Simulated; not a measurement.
Consider a crystal of Hf2TaN4 in space group Fd-3m (No. 227), with Hf on 16d; Ta on 8a; N on 32e. This trial cell of Hf2TaN4 was written down by chemical analogy.

These are results of DFT PBE, scalar-relativistic, plane waves, PAW, not measurements. Cutoff 420 eV, Γ-centred mesh, Gaussian smearing, no spin polarisation.

Energies over the elements count from the elements' standard structures at the same level (N₂ as a molecule), with no fitted energy shifts.

**Question.** Give the relaxed lattice parameters and positions.

**Answer.**

Space group Fd-3m:1 (No. 227). a = 8.978 Å, b = 8.978 Å, c = 8.978 Å, α = 90.00°, β = 90.00°, γ = 90.00°
| atom | site | symmetry | x | y | z |
| --- | --- | --- | --- | --- | --- |
| Hf | 16d | .-3m | 0.3750 | 0.6250 | 0.3750 |
| Ta | 8a | -43m | 0.5000 | 0.0000 | 0.5000 |
| N | 32e | .3m | 0.8722 | 0.1278 | 0.1278 |

It has the spinel type. Hf is surrounded by 6 N at 2.22 Å, 6 Hf at 3.17 Å and 6 Ta at 3.72 Å; Ta is surrounded by 4 N at 1.99 Å; N has 1 Ta at 1.99 Å and 3 Hf at 2.22 Å. Another local minimum with the same sites may exist.

**Question.** Where does its energy lie, and is it a metal?

**Answer.** The energy over the elements is −1.33 eV/atom. The gap on the 6×6×6 mesh of the 14-atom cell is 0 eV (a metal).

The last run used Gaussian smearing of 0.10 eV. These runs have no spin–orbit coupling, which can matter for Hf and Ta. Symmetry constrained the relaxation, so the result can be a saddle point. Another cell of the same search, in C2/m, lies 92 meV/atom lower, so this cell isn't the stable form at this level.

Wall times, where recorded: PBE single point (2 runs, 14 atoms), 52 to 60 s each; PBE cell relaxation (3 runs, 7 to 14 atoms), 47 s to 5.8 min each. They ran on one thread of Intel Xeon at 2.7 GHz. Launch command: `dft run input.yaml --threads 1 --pin off --max-ram 2560MiB --backend cpu --events-out ev --progress --plain --runs-dir out`. The times give a sense of scale, and aren't a controlled comparison. The hosts were shared, so the times are rough. The program was a development build.
